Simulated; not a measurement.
# Cs₂SeBr₆: input and output

The input, for the program (plane waves, PAW):

```yaml
crystal:
  lattice:
    - [0.0, 5.43803, 5.43803]
    - [5.43803, 0.0, 5.43803]
    - [5.43803, 5.43803, 0.0]
  atoms:
    - { symbol: Br, position: [0.75, 0.25, 0.25] }
    - { symbol: Br, position: [0.25, 0.75, 0.25] }
    - { symbol: Br, position: [0.25, 0.75, 0.75] }
    - { symbol: Br, position: [0.75, 0.25, 0.75] }
    - { symbol: Br, position: [0.25, 0.25, 0.75] }
    - { symbol: Br, position: [0.75, 0.75, 0.25] }
    - { symbol: Cs, position: [0.25, 0.25, 0.25] }
    - { symbol: Cs, position: [0.75, 0.75, 0.75] }
    - { symbol: Se, position: [0.0, 0.0, 0.0] }
  symmetry: { tolerance: 0.0003 }
kpoints:
  mp_grid: { grid: [4, 4, 4], shift: [0, 0, 0] }
  band_path:
    path:
      - [0.375, 0.375, 0.75]
      - [0.0, 0.0, 0.0]
      - [0.5, 0.5, 0.5]
      - [0.5, 0.25, 0.75]
      - [0.5, 0.0, 0.5]
    npoints: 13
magnetization:
  noncollinear: true
  spin_orbit: true
scf:
  occupations: { method: fermi_dirac, width: 0.0393 }
  lower_state_search: "off"
  max_iter: 200
hamiltonian:
  pseudopotentials: { kind: paw_fr }
  xc: lda
basis:
  ecutwfc: 420
  fft_grid_basis: typed
output:
  forces: true
  stress: true
  eigenvalues: true
  bader: true
  populations: true
  elf: true
  write_potential: true
  volumetric_format: npy
  dos:
    e_range: [-12, 8]
    de: 0.05
    projected: { site_lists: { Br: [Br], Cs: [Cs], Se: [Se] } }
    method: { smearing: { sigma: 0.1, scheme: gaussian } }
checkpoint:
  read: saved_state
```

The run starts from an earlier solution of this cell. The state carries no moments; the state need not be the lowest.

Output (shortened):

```
Pseudopotentials: kind: paw_fr
Pseudopotential: Br, paw_fr, valence charge 7, recommended cutoff 420 eV (normal), Br.paw#standard-fr
Pseudopotential: Cs, paw_fr, valence charge 9, recommended cutoff 420 eV (normal), Cs.paw#standard-fr
Pseudopotential: Se, paw_fr, valence charge 16, recommended cutoff 420 eV (normal), Se.paw#standard-fr
Functional definition: SPW92
  exchange = slater_x
  correlation = pw_c
Crystal: 9 atoms, lattice volume = 321.629 Å³
Basis set: ecut = 420 eV, 6231 PW (Γ)
Bands: 94, of which v1, the nominal top of the filled ones, is band 76 counted from 1 (75 counted from 0)
Symmetry: 48 space group operations + 48 with time reversal
Magnetic group: BNS 225.117 (UNI 1619), of the structure as read, at distance tolerance 2.1e-3 Å
k-points: 8 of 64
Initial density: read from a saved state, or passed on in memory by an earlier SCF of this step, an earlier step, the calling program or the single point that the run made first
Functional: x = slater, c = lda
SCF iter   1: F=—  Δρ=1.31e-3  dr2=3.12e-3  dr2_m=0.00e0 (ungated)  |M|=0.00e0 ∫|m|=0.00e0 μB  defer=2
SCF iter   2: F=—  Δρ=9.16e-4  dr2=1.41e-3  dr2_m=0.00e0 (ungated)  |M|=0.00e0 ∫|m|=0.00e0 μB
SCF iter   3: F=—  Δρ=8.75e-5  dr2=1.43e-5  dr2_m=0.00e0 (ungated)  |M|=0.00e0 ∫|m|=0.00e0 μB
SCF iter   4: F=—  Δρ=2.44e-5  dr2=2.28e-6  dr2_m=0.00e0 (ungated)  |M|=0.00e0 ∫|m|=0.00e0 μB
SCF iter   5: F=—  Δρ=9.20e-6  dr2=5.80e-7  dr2_m=0.00e0 (ungated)  |M|=0.00e0 ∫|m|=0.00e0 μB
SCF iter   6: F=-32574.8906 eV  Δρ=3.20e-6  dr2=4.53e-8  dr2_m=0.00e0 (ungated)  |M|=0.00e0 ∫|m|=0.00e0 μB
Magnetization: |M| = 0.0000 μB,  M = (+0.0000, +0.0000, +0.0000) μB
Absolute magnetization: 0.0000 μB (∫|m|)
  site 0: m = (+0.0000, +0.0000, +0.0000) μB, |m| = 0.0000 μB  (R = 1.12 Å)
  site 1: m = (+0.0000, +0.0000, +0.0000) μB, |m| = 0.0000 μB  (R = 1.12 Å)
  site 2: m = (+0.0000, +0.0000, +0.0000) μB, |m| = 0.0000 μB  (R = 1.12 Å)
  site 3: m = (+0.0000, +0.0000, +0.0000) μB, |m| = 0.0000 μB  (R = 1.12 Å)
  site 4: m = (+0.0000, +0.0000, +0.0000) μB, |m| = 0.0000 μB  (R = 1.12 Å)
  site 5: m = (+0.0000, +0.0000, +0.0000) μB, |m| = 0.0000 μB  (R = 1.12 Å)
  site 6: m = (+0.0000, +0.0000, +0.0000) μB, |m| = 0.0000 μB  (R = 1.59 Å)
  site 7: m = (+0.0000, +0.0000, +0.0000) μB, |m| = 0.0000 μB  (R = 1.59 Å)
  site 8: m = (+0.0000, +0.0000, +0.0000) μB, |m| = 0.0000 μB  (R = 1.12 Å)
Free energy (F): -32574.8906 eV
Harris-Foulkes:  -32574.8906 eV  (|F-HF|=2.25e-8)
Internal energy: -32574.8906 eV  (E = F + TS)
E sigma→0 (E₀):  -32574.8906 eV
Entropy (-TS):    0.0000 eV (-0.000 meV/atom)
Fermi energy:    2.8869 eV
--- Per-component energies (eV) ---
  E_band       = -709.4612
  E_kinetic    = 1194.2357
  E_local      = -5361.9766  (includes V_loc(G=0)·N_el)
  E_nonlocal   = -89.7486
  E_hartree    = 2216.7650
  E_xc         = -2009.3089
  E_vxc        = -972.0133  (∫ρ·V_xc dr)
  E_paw        = -24611.2153  (= ΣΔE_a)
  E_vpaw       = 86.5099  (= ΣTr[D̂ρ^β])
  E_aug_tail   = -0.0006  (compensation charges beyond the density's cutoff)
  E_ewald      = -3917.6498
  E_core_change = 4.0086  (= ΣΔE_core)
  E_smearing   =  0.0000  (= −TS)
--- Forces (eV/Å), atoms counted from 1 ---
  atom   1  Br    -0.8194     0.0000     0.0000
  atom   2  Br     0.0000    -0.8194     0.0000
  atom   3  Br     0.8194     0.0000     0.0000
  atom   4  Br     0.0000     0.8194     0.0000
  atom   5  Br     0.0000     0.0000    -0.8194
  atom   6  Br     0.0000     0.0000     0.8194
  atom   7  Cs     0.0000     0.0000     0.0000
  atom   8  Cs     0.0000     0.0000     0.0000
  atom   9  Se     0.0000     0.0000     0.0000
--- Stress (GPa, compression-positive) ---
       -3.7195       0.0000       0.0000
        0.0000      -3.7195       0.0000
        0.0000       0.0000      -3.7195
  P = ⅓ Tr σ = -3.7195 GPa (-37.195 kbar)
--- Löwdin populations: 9 sites ---
  site symbol       q [e]
     0     Br      7.2889
     1     Br      7.2889
     2     Br      7.2889
     3     Br      7.2889
     4     Br      7.2889
     5     Br      7.2889
     6     Cs      8.3134
     7     Cs      8.3134
     8     Se     15.3527
  spilling = 0.0038 (of n_electrons = 76.0000)
```

Absolute energies hang on the potentials; compare differences alone.

Origin: a known structure type with other elements, at an estimated volume, so it need not be a known compound.

The run behind this (9 atoms in its input) took 72 s (wall time) on 4 threads (processor not recorded). The program was a development build.
